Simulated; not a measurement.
## Zr2SnSb3: reading a single point

```
CELL_PARAMETERS angstrom
4.08037 -0.05142 0.13352
-0.05142 4.03868 -0.15178
0.29469 -0.33501 8.63130
ATOMIC_POSITIONS crystal
Sn 0.00591 0.02029 0.00636
Zr 0.00972 0.49830 0.72684
Zr 0.51728 0.01802 0.26361
Sb 0.48778 0.50031 0.99271
Sb 0.95780 0.52105 0.39424
Sb 0.48447 0.99765 0.61400
```

Method: PBEsol, no spin polarisation; PAW, plane waves to 420 eV, 5×5×2 (shifted by 0.5, 0.5, 0 steps) mesh, fermi-dirac occupations (width 0.08 eV), atoms fixed.

**Forces.** The largest is on Zr2: 1.35 eV/Å, components (-0.79, 0.21, 1.07). It makes 136° with the line to a nearest neighbour, Sb5 at 2.91 Å, pointing away from it.
**Electronic structure.** It is a metal, with about 2.3 states/eV a cell as the mean within 0.25 eV of the Fermi level, mostly Zr d (53 %) and Sb p (30 %).
**Formation energy.** -0.49 eV an atom against the elements' usual phases (free molecules for gases, crystals otherwise, with no correction for O₂ or N₂), so it is bound against them; other compounds may still compete. Relaxing would lower it.
**Charges.** Bader charges in e: Zr +1.26, Sn -0.27, Sb -0.82 to -0.62. In the mean Zr gives up most and Sb takes most.

Origin: a known structure type with other elements, at an estimated volume, so it need not be a known compound. Caveats: the k mesh is coarse if the cell is a metal.

The run behind this (6 atoms in its input) took 73 s of wall time on one thread (processor not recorded). The program was a development build.
